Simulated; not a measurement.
**Equation of state of rubidium, simple cubic**

Computed with DFT, revPBE, plane waves (420 eV) with PAW, scalar-relativistic. The PAW files were generated under PBE, with cores re-solved for the functional.

The cell is scaled uniformly from the relaxed one, with fractional coordinates and shape fixed. Energies are extrapolated to zero smearing, pressures are those at the given smearing. Magnetic state: spin not included.

```csv
V (Å³/atom),E − E₀ (meV/atom),P (GPa)
94.859,10.1,0.30
99.171,4.1,0.18
103.483,0.8,0.08
107.794,0.0,0.00
112.106,1.1,-0.06
116.418,3.9,-0.12
120.730,8.0,-0.16
```

Q: Fit a third-order Birch-Murnaghan equation.

A: V₀ = 107.33 Å³/atom, B₀ = 1.8 GPa, B₀′ = 3.8.

Run times: 7 timed runs behind this (revPBE equation of state) took 0.76 to 1.4 s of wall time each (median 0.94 s), on 2 threads (processor not recorded). The program was a development build.
